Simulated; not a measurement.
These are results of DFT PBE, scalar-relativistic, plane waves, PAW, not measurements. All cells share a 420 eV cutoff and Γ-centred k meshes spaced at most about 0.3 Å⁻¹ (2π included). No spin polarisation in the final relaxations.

Temperature and zero-point effects are left out. Both are relaxed sheets, periodic along a and b.

Compare these two cells of BeBrCl, each relaxed at this level.

A. Layer group pmm2 (No. 23), a = 6.847 Å, b = 4.912 Å, γ = 134.0°, thickness 2.50 Å between the outermost nuclei. Be at height 1.17 Å has 2 Cl at 2.07 Å and 2 Br at 2.21 Å; Br at height 2.50 Å has 2 Be at 2.21 Å; Cl at height 0.00 Å has 2 Be at 2.07 Å.

B. Layer group p3m1 (No. 69), a = 3.398 Å, b = 3.398 Å, γ = 120.0°, thickness 2.62 Å between the outermost nuclei. Be at height 1.23 Å has 3 Cl at 2.32 Å and 3 Br at 2.40–2.41 Å; Br at height 2.62 Å has 3 Be at 2.40–2.41 Å; Cl at height 0.00 Å has 3 Be at 2.32 Å.

**Question.** Which would you expect to be lower, and how large is the difference?

**Answer.** A is lower, by 243 meV/atom. A has layer group pmm2 (No. 23), 4.0 Å²/atom and a gap of 4.04 eV on its mesh; B has layer group p3m1 (No. 69), 3.3 Å²/atom and a gap of 4.52 eV. Counting Br or Cl atoms around Be (for each partner element, those within 1.25 times its shortest distance or 1.15 times the sum of covalent radii, where it is the nearest in units of that sum or under 1.3), A has Be 4 and B has Be 6. Both come from invented guesses.

Kohn–Sham gaps at this level usually fall short of measured ones. Cells relaxed within their symmetry can be saddle points. The pmm2 cell of BeBrCl came from shaking the p3m1 one.

Run times: of two of the runs behind this (PBE cell relaxation; inputs of 3 to 6 atoms), the shorter took 60 s of wall time and the longer 3.8 min, on one thread of Intel Xeon at 2.5 GHz (Skylake/Cascade Lake). Launch command: `dft run input.yaml --threads 1 --pin off --max-ram 2560MiB --backend cpu --events-out ev --progress --plain --runs-dir out`. The hosts were shared, and the program was a development build.
